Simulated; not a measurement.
All numbers below come from DFT PBE, scalar-relativistic, plane waves, PAW. Cutoff 420 eV, Γ-centred meshes of about 0.25 Å⁻¹ or finer for metals and 0.3 Å⁻¹ for insulators (2π included), Gaussian smearing. No spin polarisation.

Temperature and zero-point effects are left out.

Two relaxed structures of Rb4CdS3:

A.

Space group Pmm2 (No. 25). a = 4.707 Å, b = 5.046 Å, c = 12.044 Å, α = 90.00°, β = 90.00°, γ = 90.00°
| atom | site | symmetry | x | y | z |
| --- | --- | --- | --- | --- | --- |
| Rb | 1a | mm2 | 0.0000 | 0.0000 | 0.3816 |
| Rb | 1b | mm2 | 0.0000 | 0.5000 | 0.8375 |
| Rb | 1d | mm2 | 0.5000 | 0.5000 | 0.1392 |
| Rb | 1c | mm2 | 0.5000 | 0.0000 | 0.6409 |
| Cd | 1a | mm2 | 0.0000 | 0.0000 | 0.0609 |
| S | 1b | mm2 | 0.0000 | 0.5000 | 0.5434 |
| S | 1d | mm2 | 0.5000 | 0.5000 | 0.4778 |
| S | 1c | mm2 | 0.5000 | 0.0000 | 0.9186 |

B.

Space group R3m:H (No. 160). a = 9.384 Å, b = 9.384 Å, c = 15.455 Å, α = 90.00°, β = 90.00°, γ = 120.00°
| atom | site | symmetry | x | y | z |
| --- | --- | --- | --- | --- | --- |
| Rb | 9b | .m | 0.1533 | 0.8467 | 0.1961 |
| Rb | 3a | 3m | 0.3333 | 0.6667 | 0.0525 |
| Cd | 3a | 3m | 0.3333 | 0.6667 | 0.6367 |
| S | 9b | .m | 0.1546 | 0.8454 | 0.9803 |

Question: Which would you expect to be lower, and how large is the difference?

Answer: B is lower, by 80 meV/atom. A has space group Pmm2 (No. 25), 35.8 Å³/atom and no gap on its mesh; B has space group R3m (No. 160), 49.1 Å³/atom and a gap of 1.17 eV. Counting S atoms around Cd and Rb (those within 1.25 times the shortest such distance or 1.15 times the sum of covalent radii; a plus sign parts nearer from farther groups; a slash parts the counts of unlike sites), A has Rb 2+1/5/2+4/7, Cd 2 and B has Rb 3, Cd 3. The lower one is the more open, so pressure narrows the difference. Both come from trial cells of a structure search, whose lowest cell (Cm, 41.3 Å³/atom) lies 176 meV/atom below the lower of the two.

Kohn–Sham gaps at this level usually fall short of measured ones. The zero gap of Pmm2 may come from the functional, which often closes small gaps, or the cell may be a true semimetal. Cells relaxed within their symmetry can be saddle points. Some candidate types were left out of the draw beforehand, so a known form may be missing.

Run times: 3 of the runs behind this (PBE cell relaxation; inputs of 8 atoms) needed 8 to 16 min of wall time each, on one thread of Intel Xeon at 2.5 GHz (Skylake/Cascade Lake). Launch command: `dft run input.yaml --threads 1 --pin off --max-ram 2560MiB --backend cpu --events-out ev --progress --plain --runs-dir out`. The hosts were shared, and the program was a development build.
